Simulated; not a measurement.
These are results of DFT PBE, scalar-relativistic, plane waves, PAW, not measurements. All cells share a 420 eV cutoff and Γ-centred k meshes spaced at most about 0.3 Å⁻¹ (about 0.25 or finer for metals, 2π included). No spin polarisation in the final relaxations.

Temperature and zero-point effects are left out.

Compare these two cells of Si, each relaxed at this level.

A.

```
Si
1.0
    -1.49153    1.49153    1.63771
     1.49153   -1.49153    1.63771
     1.49153    1.49153   -1.63771
Si
1
Direct
  0.50000 0.50000 0.00000
```

B.

```
Si
1.0
     2.64779    0.00000    0.00000
    -1.32390    2.29305    0.00000
     0.00000    0.00000    2.48735
Si
1
Cartesian
  0.0000 0.0000 1.2437
```

Problem. Which would you expect to be lower, and how large is the difference?

Solution. B is lower, by 205 meV/atom. A has space group I4/mmm (No. 139), 14.6 Å³/atom and no gap on its mesh; B has the simple hexagonal type, space group P6/mmm (No. 191), 15.1 Å³/atom and no gap. Counting all near atoms (those within 1.25 times the shortest such distance or 1.15 times the sum of covalent radii; a plus sign parts nearer from farther groups; the shortest distance is added where it is long for a bond), A has Si 8+4+2 from 2.7 Å and B has Si 8. The lower one is the more open, so pressure narrows the difference. In A, Si has 8 Si at 2.67 Å, 4 Si at 2.98 Å and 2 Si at 3.28 Å. In B, Si has 2 Si at 2.49 Å and 6 Si at 2.65 Å. Both come from invented guesses. The part of the Crystallography Open Database at hand lists Si in space groups No. 64, 74, 164, 191, 194 and others; sharing a group (P6/mmm) doesn't make a cell the listed structure.

Cells relaxed within their symmetry can be saddle points.

Cost: of two of the runs behind this (PBE cell relaxation), the shorter took 83 s of wall time and the longer 1.9 min, on one thread of Arm Neoverse V2. Launch command: `dft run input.yaml --threads 1 --pin off --max-ram 2560MiB --backend cpu --events-out ev --progress --plain --runs-dir out`. The hosts were shared, so the times are rough. The program was a development build.
